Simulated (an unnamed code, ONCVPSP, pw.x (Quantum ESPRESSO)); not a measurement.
# Equation-of-state test of one ONCV potential (boron)

| Quantity | Value |
| --- | --- |
| Element | boron (B) |
| Generator | ONCVPSP 4.0.1.1 (patched build) |
| Type | optimised norm-conserving Vanderbilt (ONCV) |
| Functional | PBE |
| Relativity | scalar-relativistic |
| Frozen core | [He] |
| Valence charge | 3 |
| Reference configuration | 2s2 2p1 |
| Partial waves | 2s: rc 1.10 bohr, ncon 3, nbas 7, qcut 4.8 1/bohr, local; 2p: rc 3.15 bohr, ncon 4, nbas 8, qcut 4.8 1/bohr, 1 projector; d scattering state at 0.34 Ha: rc 3.45 bohr, ncon 5, nbas 8, qcut 2.9 1/bohr, 1 projector |
| Local potential | the s channel |
| Core correction | none |

Crystal test: fcc B in pw.x 7.5, no spin, 18³ k-points, Fermi–Dirac smearing 0.01 Ry, cutoffs 75/300 Ry. The reference is all-electron LAPW (unnamed code) with the same functional, mesh and smearing; V0 and B0 come from Birch–Murnaghan fits to the pressures at five volumes. Errors are pseudo minus all-electron; Δ is the rms difference of the E(V) curves that follow from these fits, minima aligned, over ±6 % about the mean V0. Mesh and smearing are coarse, so the numbers serve the comparison and aren't converged zero-temperature values; the lattice is a test structure that the element need not adopt.

```tsv
V (Å³/atom)	P all-electron (GPa)	P pseudo (GPa)
5.603	14.83	-35.20
5.751	6.76	-36.93
5.898	-0.40	-38.56
6.045	-6.74	-40.09
6.193	-12.37	-41.51
```

All-electron: a0 = 2.867 Å (V0 = 5.89 Å³/atom), B0 = 270.8 GPa.

Pseudopotential: mean pressure error (GPa): -38.87. The pressure does not cross zero within the volumes sampled, so no fit is given. The largest radius (3.45 bohr) exceeds half the bond length (1.92 bohr), so the spheres overlap, which is one possible source of error among others. This is a poor potential for the solid.

Q: At the middle volume, how do free energy and pressure move when the wave cutoff is lowered (ecutrho kept at four times it)?

A:

```json
{"cutoff (Ry)": "34", "shift of F (meV/atom)": "+9.1", "shift of P (GPa)": "+0.06"}
{"cutoff (Ry)": "45", "shift of F (meV/atom)": "+5.9", "shift of P (GPa)": "-0.34"}
{"cutoff (Ry)": "60", "shift of F (meV/atom)": "+0.6", "shift of P (GPa)": "-0.16"}
```

Input at the middle volume:

```
&control
  calculation='scf', prefix='x', pseudo_dir='./', outdir='./tmp', tstress=.true., disk_io='none'
/
&system
  ibrav=0, nat=1, ntyp=1, ecutwfc=75, ecutrho=300, nbnd=8,
  occupations='smearing', smearing='fd', degauss=0.01
/
&electrons
  conv_thr=1e-09, mixing_beta=0.4, electron_maxstep=70
/
ATOMIC_SPECIES
B 1.0 B.UPF
CELL_PARAMETERS angstrom
  0.00000000 1.43403007 1.43403007
  1.43403007 0.00000000 1.43403007
  1.43403007 1.43403007 0.00000000
ATOMIC_POSITIONS crystal
B 0.0000 0.0000 0.0000
K_POINTS automatic
18 18 18 0 0 0
```

```bash
pw.x < B.scf.in > B.scf.out
```

Lines of the output:

```
Message from routine setup:
     using ibrav=0 with symmetry is DISCOURAGED, use correct ibrav instead
     lattice parameter (alat)  =       3.8324  a.u.
     unit-cell volume          =      39.8017 (a.u.)^3
     number of electrons       =         3.00
     number of Kohn-Sham states=            8
     kinetic-energy cutoff     =      75.0000  Ry
     charge density cutoff     =     300.0000  Ry
     scf convergence threshold =      1.0E-09
     Exchange-correlation= PBE
     number of k points=   195  Fermi-Dirac smearing, width (Ry)=  0.0100
     iteration #  1     ecut=    75.00 Ry     beta= 0.40
     total energy              =      -5.55929815 Ry
     estimated scf accuracy    <       0.00342232 Ry
     iteration #  2     ecut=    75.00 Ry     beta= 0.40
     total energy              =      -5.55966385 Ry
     estimated scf accuracy    <       0.00121645 Ry
     iteration #  3     ecut=    75.00 Ry     beta= 0.40
     total energy              =      -5.55968570 Ry
     estimated scf accuracy    <       0.00000082 Ry
     iteration #  4     ecut=    75.00 Ry     beta= 0.40
     total energy              =      -5.55968592 Ry
     estimated scf accuracy    <       0.00000009 Ry
     iteration #  5     ecut=    75.00 Ry     beta= 0.40
     the Fermi energy is    14.2821 ev
!    total energy              =      -5.55968592 Ry
     estimated scf accuracy    <          7.9E-11 Ry
     smearing contrib. (-TS)   =      -0.00095588 Ry
     The total energy is F=E-TS. E is the sum of the following terms:
     one-electron contribution =       4.23804935 Ry
     hartree contribution      =       0.01319015 Ry
     xc contribution           =      -2.19651666 Ry
     ewald contribution        =      -7.61345288 Ry
     convergence has been achieved in   5 iterations
          total   stress  (Ry/bohr**3)                   (kbar)     P=     -385.59
     Message from routine punch:
     Nothing written, as per user request (disk_io='none')
```

The run at the middle volume (195 k-points, 5 iterations) took about 6.6 s on one core of a shared host (Neoverse-V2, 96 threads, 742 GiB, load 86).
